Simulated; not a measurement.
# Cd: one candidate of a structure search, part 2 of 2

Aim: relax a trial structure of Cd and see where it ends.

DFT PBE, scalar-relativistic, plane waves, PAW.

## 5. Relaxation repeated from the relaxed cell

input.yaml reads:

```yaml
crystal:
  lattice:
    - [5.9064561474, 2.716e-07, 0.0]
    - [-2.9532283089, 5.1151409342, 0.0]
    - [0.0, 0.0, 23.8]
  atoms:
    - { symbol: Cd, position: [0.0, 0.5, 0.2941176471] }
    - { symbol: Cd, position: [0.5, 0.0, 0.2941176471] }
    - { symbol: Cd, position: [0.5, 0.5, 0.2941176471] }
  periodic: [true, true, false]
basis:
  ecutwfc: 420
kpoints:
  mp_grid: { grid: [12, 12, 1] }
hamiltonian:
  xc: pbe
scf:
  occupations: { method: gaussian, width: 0.1 }
output:
  forces: true
  stress: true
  eigenvalues: true
  write_density: true
  write_potential: true
  elf: true
  volumetric_format: npy
relax:
  adjacent_minimum: "off"
  f_tol: 0.01
  max_steps: 80
  cell: { stress_2d_tol: 0.02 }
```

On the command line:

```console
> dft run input.yaml --threads 1 --pin off --max-ram 2048MiB --backend cpu --events-out ev --progress --plain --runs-dir out
```

What it wrote, cut to the lines that bear on the results:

```text
Warning: RAYON_NUM_THREADS=1 ignored (pool sized by the plan → 1); use --threads N
[...]
Pseudopotentials: kind: paw
Pseudopotential: Cd, paw, valence charge 20, recommended cutoff 420 eV (normal), Cd.paw
Functional definition: PBE
[...]
Crystal: 3 atoms, lattice volume = 719.054 Å³
Basis set: ecut = 420 eV, 14011 PW (Γ), exchange–correlation on 80×80×320 points (8 copies of the dense FFT grid, shifted against one another)
Bands: 36, of which v1, the nominal top of the filled ones, is band 30 counted from 1 (29 counted from 0)
Symmetry: 24 space group operations
Space group: P6/mmm (ITA 191), of the structure as read, at distance tolerance 9.0e-5 Å
k-points: 19 of 144
[...]
SCF iter   1: F=—  HF=-24761.904142 eV  |F-HF|=—  |Δ(HF+E_count)|=         —  Δρ=6.46e-4  dr2=5.82e-3  ethr=1.77e-3  ⟨swp⟩=17.3  Hψ=4459  notcnv=0
[...]
  atom   2  Cd     0.00000000     0.00000000     0.00000000
  atom   3  Cd    -0.00000000     0.00000000     0.00000000
[...]
--- 2D stress c σ (N/m, compression-positive) ---
        0.005911      -0.000000       0.000000
       -0.000000       0.005911       0.000000
        0.000000       0.000000       0.000000
  P = ½ c Tr σ = 0.0059 N/m
--- Band table (eV; the first three rows and the last of 19) ---
[...]
  ° read free of the cell's end (the report's vacuum.weakly_bound_levels)
--- Relaxed structure (1 steps of the walk, 1 accepted, 1 SCFs on fresh bases) ---
  F+E_penalty+E_count = -24761.90899826 eV   max|allowed force component| = 7.012e-29 eV/Å   (the final SCF, on the basis selected at the relaxed cell)
  cell:  # Å, volume = 719.0541 Å³
    - [5.906456147407411, 2.71592783293905e-7, 0.0]
    - [-2.953228308909955, 5.115140934197191, 0.0]
    - [0.0, 0.0, 23.8]
  atoms:
    - { symbol: Cd, position: [0.0, 0.5000000000000001, 0.29411764710000005] }
    - { symbol: Cd, position: [0.5, 3.308722450212111e-24, 0.29411764710000005] }
    - { symbol: Cd, position: [0.5, 0.5, 0.29411764710000005] }
```

Wall time 41 s (1 thread of Intel Xeon 6975P-C (Granite Rapids), shared host); peak memory 0.93 GiB.

The steps of the relaxation:

| step | energy from step 1 (eV/cell) | largest force component (eV/Å) | area (Å²) |
| --- | --- | --- | --- |
| 1 | 0.0000 | 0.0000 | 30.212 |
| 2 | 0.0000 | 0.0000 | 30.212 |

Step 1 is the start. The plane-wave basis is chosen anew at step 2, where the geometry repeats and the energy can jump.

|  | before | after |
| --- | --- | --- |
| a (Å) | 5.906 | 5.906 |
| b (Å) | 5.906 | 5.906 |
| γ (°) | 120.0 | 120.0 |
| area (Å²/atom) | 10.07 | 10.07 |
| thickness between outermost nuclei (Å) | 0.00 | 0.00 |
| shortest distance (Å) | 2.953 | 2.953 |
| layer group | p6/mmm (No. 80) | p6/mmm (No. 80) |

Density in a lattice plane of the grid's cell (edges 5.91 and 5.91 Å, at 0.294 of the third edge), which holds Cd.

Ten even steps from ' ' (0.01 e/Å³) to '@' (26.55 e/Å³):
```
                  ..==****==..                  
                  ..::--::..                    
                                                
                                                
                                                
                                                
                                                
::--::..              ..::--::..              ..
****==..            ..==****==..            ..==
@@##--..          ..--##@@##--..          ..--##
**==..            ..==****==..            ..==**
::..              ..::--::..              ..::--
                                                
                                                
                                                
                                                
                                                
                      ..::--::..                
                    ..==****==..                
                  ..--##@@##--..                
```
Columns run along the first of these edges and rows up along the second, over one cell in 24 and 20 even steps from the bottom left corner. Atoms in the plane (fractional): Cd at (1.00, 0.50), Cd at (0.50, 1.00), Cd at (0.50, 0.50).

ELF in the same plane.

Ten even steps from ' ' (0.02) to '@' (0.92):
```
      ..::::::::--==**%%%%**==--::::::::..      
    ..::::::::::--==++++++==::::::::::::..      
..::::::::::::::::--------::::::::::::::........
::::::::::::::::::::::::::::::::::::::::::::..::
::::::::::::::::::::::::::::::::::::::::::::::::
::::::::::::::::----::::::::::::::::::::::::::::
----==--::::::----::::::----==----::::::::::::::
++++++==--::::::::::::==++++++==--::::::::::--==
%%%%**==--::::::::::==**%%%%**==--::::::::--==**
@@%%**==::::::::::==**%%@@%%**==::::::::::==**%%
%%**==--::::::::--==**%%%%**==::::::::::--==**%%
++==--::::::::::--==++++++==::::::::::::--==++++
--::::::::::::::----==----::::::----::::::--==--
::::::::::::::::::::::::::::::----::::::::::::::
::::::::::::::::::::::::::::::::::::::::::::::::
::::..::::::::::::::::::::::::::::::::::::::::::
..........::::::::::::::--------::::::::::::::::
        ..::::::::::::==++++++==--::::::::::..  
        ..::::::::--==**%%%%**==--::::::::..    
      ..::::::::::==**%%@@%%**==::::::::::..    
```
Columns run along the first of these edges and rows up along the second, over one cell in 24 and 20 even steps from the bottom left corner. Atoms in the plane (fractional): Cd at (1.00, 0.50), Cd at (0.50, 1.00), Cd at (0.50, 0.50).

Both are smooth fields of the valence electrons: close to the nuclei they are not physical.

## 6. Changing settings: ecutwfc 600 eV, xc_grid 2

input.yaml: that of step 5 with these lines changed.

```diff
@@ -11,3 +11,4 @@
 basis:
-  ecutwfc: 420
+  ecutwfc: "600 eV"
+  xc_grid: 2
 kpoints:
@@ -20,8 +21,4 @@
   forces: true
+  eigenvalues: true
   stress: true
-  eigenvalues: true
-  write_density: true
-  write_potential: true
-  elf: true
-  volumetric_format: npy
 relax:
```

On the command line:

```console
> dft run input.yaml --threads 1 --pin off --max-ram 2048MiB --backend cpu --events-out ev --progress --plain --runs-dir out
```

What it wrote, cut to the lines that bear on the results:

```text
Warning: RAYON_NUM_THREADS=1 ignored (pool sized by the plan → 1); use --threads N
[...]
[... 3 set-up lines as earlier in the session ...]
[...]
Crystal: 3 atoms, lattice volume = 719.054 Å³
Basis set: ecut = 600 eV, 24005 PW (Γ), exchange–correlation on 96×96×384 points (8 copies of the dense FFT grid, shifted against one another)
Bands: 36, of which v1, the nominal top of the filled ones, is band 30 counted from 1 (29 counted from 0)
[... 2 set-up lines as earlier in the session ...]
k-points: 19 of 144
[...]
SCF iter   1: F=—  HF=-24761.908188 eV  |F-HF|=—  |Δ(HF+E_count)|=         —  Δρ=6.80e-4  dr2=5.72e-3  ethr=1.77e-3  ⟨swp⟩=18.3  Hψ=4804  notcnv=0  defer=1
[...]
  atom   2  Cd     0.00000000     0.00000000     0.00000000
  atom   3  Cd     0.00000000    -0.00000000     0.00000000
[...]
--- 2D stress c σ (N/m, compression-positive) ---
        0.005482      -0.000000       0.000000
        0.000000       0.005482       0.000000
        0.000000       0.000000       0.000000
  P = ½ c Tr σ = 0.0055 N/m
--- Band table (eV; the first three rows and the last of 19) ---
[...]
  ° read free of the cell's end (the report's vacuum.weakly_bound_levels)
--- Relaxed structure (1 steps of the walk, 1 accepted, 1 SCFs on fresh bases) ---
  F+E_penalty+E_count = -24761.91489102 eV   max|allowed force component| = 6.171e-29 eV/Å   (the final SCF, on the basis selected at the relaxed cell)
  cell:  # Å, volume = 719.0541 Å³
    - [5.906456147407411, 2.71592783293905e-7, 0.0]
    - [-2.953228308909955, 5.115140934197191, 0.0]
    - [0.0, 0.0, 23.8]
  atoms:
    - { symbol: Cd, position: [0.0, 0.5000000000000001, 0.29411764710000005] }
    - { symbol: Cd, position: [0.5, 3.308722450212111e-24, 0.29411764710000005] }
    - { symbol: Cd, position: [0.5, 0.5, 0.29411764710000005] }
```

Run time: 69 s. Hardware: 1 thread of Intel Xeon 6975P-C (Granite Rapids), shared host; peak memory 1.3 GiB.

| run | ending | energy change | gap (eV) | force (eV/Å) | cycles | time |
| --- | --- | --- | --- | --- | --- | --- |
| step 5 | converged | 0 | 0.00 | 0.00 | - | 41 s |
| variant | converged | -2.0 meV/atom | 0.00 | 0.00 | - | 69 s |

Changing the cutoff and numerical grids moves the energy by -2.0 meV/atom.

## 7. Outcome

This closing draws on all 2 parts. Changes of volume or cell count from the first structure of part 1.

```
                              quantity                                 value
symmetry at the end (tolerance 0.05 Å)           layer group p6/mmm (No. 80)
                          relaxed cell  a = 5.906 Å, b = 5.906 Å, γ = 120.0°
                                  area                         10.07 Å²/atom
    thickness between outermost nuclei                                0.00 Å
        energy over the standard state                         +0.48 eV/atom
                       gap on the mesh                          none (metal)
```

In words: The layer group p6/mmm (No. 80) is kept, and the area per atom shrinks by 11.5 % from the first guess. It lies above the element's standard state, so it is metastable at best. No finished test with a distortion of lower symmetry is shown, so the end may be a saddle point.
